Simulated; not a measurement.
Computed with DFT PBE, scalar-relativistic, plane waves, PAW. All cells share a 420 eV cutoff and Γ-centred k meshes spaced about 0.3 Å⁻¹ or finer (0.25 for metals, 2π included). No spin polarisation.

All energies are static (0 K, no zero-point motion).

Two relaxed structures of La₅N₂:

A.

```
CELL_PARAMETERS angstrom
3.72156 0.00000 0.00000
-1.86078 3.22297 0.00000
0.00000 0.00000 15.98907
ATOMIC_POSITIONS crystal
La 0.00000 0.00000 0.00000
La 0.66667 0.33333 0.81720
La 0.33333 0.66667 0.18280
La 0.66667 0.33333 0.40914
La 0.33333 0.66667 0.59086
N 0.66667 0.33333 0.10398
N 0.33333 0.66667 0.89602
```

B.

```
CELL_PARAMETERS angstrom
-1.90952 1.90952 12.78765
1.90952 -1.90952 12.78765
1.90952 1.90952 -12.78765
ATOMIC_POSITIONS crystal
La 0.20272 0.20272 0.00000
La 0.79729 0.79729 0.00000
La 0.39476 0.39476 0.00000
La 0.60524 0.60524 0.00000
La 0.00000 0.00000 0.00000
N 0.70039 0.70039 0.00000
N 0.29961 0.29961 0.00000
```

Question: Which would you expect to be lower, and how large is the difference?

Answer: A is lower, by 14 meV/atom. A has space group P-3m1 (No. 164), 27.4 Å³/atom and no gap on its mesh; B has space group I4/mmm (No. 139), 26.6 Å³/atom and no gap. Counting La atoms around N (those within 1.25 times the shortest such distance or 1.15 times the sum of covalent radii; a plus sign parts nearer from farther groups), A has N 3+3 and B has N 6. Both come from trial cells of a structure search.

For metals, differences of a few meV/atom aren't resolved. In P-3m1, I4/mmm an odd number of electrons in the primitive cell allows no gap without spin; a larger cell or a magnetic state could open one. A magnetic state wasn't ruled out in cells without spin, among them P-3m1, I4/mmm. With atoms moved at random, A came back. B had no clear such test and can be a saddle point.

Wall time of the runs, where recorded: PBE cell relaxation (2 runs, 7 atoms), 2.6 to 8.6 min each on one thread; PBE phonon run, 12 min on 3 threads. They ran on Intel Xeon Platinum 8259CL (Skylake/Cascade Lake). Launch command of the longest: `dft run input.yaml --threads 3 --pin off --max-ram 7680MiB --backend cpu --events-out ev --progress --plain --runs-dir out`. The times give a sense of scale, and aren't a controlled comparison. The hosts were shared, and the program was a development build.
